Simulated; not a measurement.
## Trial structures of ZrHgCl6

ZrHgCl6 was placed in 8 structures, borrowed from other compounds or built from prototypes, and relaxed with PBEsol and then r2SCAN+rVV10, symmetry kept. Energies are static, from a final single point; gaps are the least over its mesh and special points. Computed values alone, no measurements; non-magnetic cells, some hypothetical.

```csv
start,ends in,volume (Å³/atom),"energy, r2SCAN+rVV10 (meV/atom)","gap, r2SCAN+rVV10 (eV)",shaken (PBEsol)
KCrF6 type (No. 148),R-3,28.11,51,3.05,falls 44 meV
LaYMg6 type (No. 38),Amm2,24.21,125,1.68,falls 7 meV
MgTiF6 type (No. 148),R-3,25.03,0,2.44,returns (8 atoms)
MoWO6 type (No. 8),Amm2,34.72,206,metal,returns (8 atoms)
LaAlH6 type (No. 166),R-3m,22.92,847,metal,falls 776 meV
MgZrF6 type (No. 225),Fm-3m,33.23,131,2.18,falls 113 meV
AlSiNi6 type (No. 123),P4/mmm,21.88,814,metal,falls 655 meV
ZrCrF6 type (No. 139),Fm-3m,33.23,131,2.18,falls 82 meV
```
Energies count from the lowest cell; the last column tells what a randomly displaced small cell does when relaxed without symmetry, which tests only the distortions that fit it.

Of the symmetric cells the lowest is the one started from MgTiF6 type (No. 148), which ends in R-3 (No. 148), 51 meV an atom below the next (KCrF6 type (No. 148)). With PBEsol alone and the shaken cells counted, the lowest of the cells computed is the shaken one from MgZrF6 type (No. 225) (P1), about 31 meV an atom below the lowest symmetric cell, that from MgTiF6 type (No. 148). Other structures, not tried here, could lie lower.

The start from ZrCrF6 type (No. 139) relaxes into the same structure as MgZrF6 type (No. 225). The cells shaken are PBEsol's, whose volumes can differ from those tabled by ten per cent. The falls are PBEsol's, in meV an atom on the shaken cell's own mesh; a cell that falls isn't a minimum, and its place in the table may change once it distorts.

The cells in order of energy (the first three):
- MgTiF6 type (No. 148): R-3, 25.03 Å³ an atom. Zr has 6 Cl at 2.47 Å; Hg has 6 Cl at 2.67 Å; Cl has 1 Zr at 2.47 Å and 1 Hg at 2.67 Å.
- KCrF6 type (No. 148): R-3, 28.11 Å³ an atom. Zr has 6 Cl at 2.48 Å; Hg has 6 Cl at 2.70 Å; Cl has 1 Zr at 2.48 Å and 1 Hg at 2.70 Å.
- LaYMg6 type (No. 38): Amm2, 24.21 Å³ an atom. Zr is surrounded by 8 Cl at 2.52–2.82 Å; Hg is surrounded by 6 Cl at 2.58–2.78 Å; Cl is surrounded by 2 Zr at 2.62 Å; Cl is surrounded by 2 Zr at 2.52 Å; Cl is surrounded by 2 Hg at 2.78 Å and 1 Zr at 2.82 Å; Cl is surrounded by 2 Hg at 2.58 Å.

The lowest symmetric cell:
```xyz
8
Lattice="3.1507 1.8191 5.8227 -3.1507 1.8191 5.8227 0.0000 -3.6381 5.8227" Properties=species:S:1:pos:R:3 pbc="T T T"
Zr    0.0000    0.0000    8.7340
Hg    0.0000    0.0000    0.0000
Cl   -1.0881    1.7182   10.1423
Cl    2.0320    0.0832   10.1423
Cl    0.9439    1.8014    7.3257
Cl   -2.0320   -0.0832    7.3257
Cl    1.0881   -1.7182    7.3257
Cl   -0.9439   -1.8014   10.1423
```

Spin-orbit coupling is left out; in compounds of Pb, Bi, Tl or Hg it can lower a gap by up to about 1 eV, split its edges or invert the bands.

For some runs the program warns that the potential is rough where the density is thin, which bears on the empty states there.

Wall times with 8 atoms in the input: r2SCAN+rVV10 single point (8 runs), 15 to 43 s each; r2SCAN+rVV10 relaxation (8 runs), 31 s to 3.2 min each; PBEsol relaxation (16 runs), 7.9 s to 9 min each. They ran on 4 threads of various Arm Neoverse processors. Launch command: `dft run input.yaml --threads 4 --pin off --max-ram 4608MiB --backend cpu --events-out ev --progress --plain --runs-dir out`. Each time covers all that its run computed. The hosts were shared, so the times are rough. The program was a development build.
